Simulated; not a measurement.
Computed with an electronic-structure code, DFT PBE, scalar-relativistic, plane waves, PAW. All cells share a 420 eV cutoff and Γ-centred k meshes spaced at most about 0.3 Å⁻¹ (about 0.25 or finer for metals, 2π included). No spin polarisation.

All energies are static (0 K, no zero-point motion).

Two relaxed structures of BeTe3:

A.

```
CELL_PARAMETERS angstrom
5.32117 0.00000 0.00000
-2.66059 4.60827 0.00000
0.00000 0.00000 4.68556
ATOMIC_POSITIONS crystal
Be 0.00000 0.00000 0.50000
Te 0.33333 0.66667 0.50000
Te 0.66667 0.33333 0.50000
Te 0.00000 0.00000 0.00000
```

B.

```
CELL_PARAMETERS angstrom
3.68355 0.00000 0.00000
-1.84177 3.19005 0.00000
0.00000 0.00000 8.65769
ATOMIC_POSITIONS crystal
Be 0.00000 0.00000 0.00000
Te 0.00000 0.00000 0.50000
Te 0.66667 0.33333 0.17207
Te 0.66667 0.33333 0.82793
```

Question: Which form is favoured at zero pressure, and by what margin per atom?

Answer: B is lower, by 0.31 eV/atom. A has space group P6/mmm (No. 191), 28.7 Å³/atom and no gap on its mesh; B has space group P-6m2 (No. 187), 25.4 Å³/atom and no gap. Counting Te atoms around Be (those within 1.25 times the shortest such distance or 1.15 times the sum of covalent radii), A has Be 2 and B has Be 6. B holds Te–Te pairs (shortest 2.98 Å); in A the shortest Te–Te distance is 3.07 Å, near bonding range too. Even the lower one lies +0.19 eV/atom against the reference forms of the elements (uncorrected), so neither is stable at this level. In A, around Be lie 2 Te at 2.34 Å and 6 Te at 3.07 Å; Te on a site of symmetry -6m2 has 3 Te at 3.07 Å and 3 Be at 3.07 Å; Te on a site of symmetry 6/mmm has 2 Be at 2.34 Å. In B, Be has 6 Te at 2.60 Å, 6 Be at 3.68 Å, 2 Te at 4.33 Å and 6 Te at 4.51 Å; Te on a site of symmetry -6m2 is surrounded by 12 Te at 3.55–3.68 Å and 2 Be at 4.33 Å; Te on a site of symmetry 3m is surrounded by 3 Be at 2.60 Å, 1 Te at 2.98 Å and 9 Te at 3.55–3.68 Å. Both come from invented guesses.

No dispersion correction is applied, so the spacing and binding between layers, chains or molecules are poorly described (P6/mmm, P-6m2), and this can change margins and order among such cells. These runs have no spin–orbit coupling, which can matter for Te. Cells relaxed within their symmetry can be saddle points.

B's advantage probably comes from Be binding to more Te neighbours in a denser cell. In A, Be has only two short, collinear bonds, and the surrounding Te ring at 3.07 Å is too distant to add much. B is still a compromise: Be is small and favours tetrahedral sp³ bonding, as in zinc-blende BeTe, so six Te neighbours at 2.60 Å suggest stretched, individually weak bonds.

The tellurium framework is unfavourable too. Two electrons from Be could give a closed-shell Te₃²⁻ chain with two normal Te–Te bonds, but neither structure contains one. B instead has a long Te–Te contact and a separate Te site with no neighbour at bonding distance, which probably leaves Te 5p states partly filled and accounts for the missing gap.

The ranking therefore separates two poor bonding arrangements and does not identify a ground state for BeTe₃. Because BeTe is a strongly bound compound, decomposition into BeTe and Te should be even more favourable than the comparison with the elements implies.
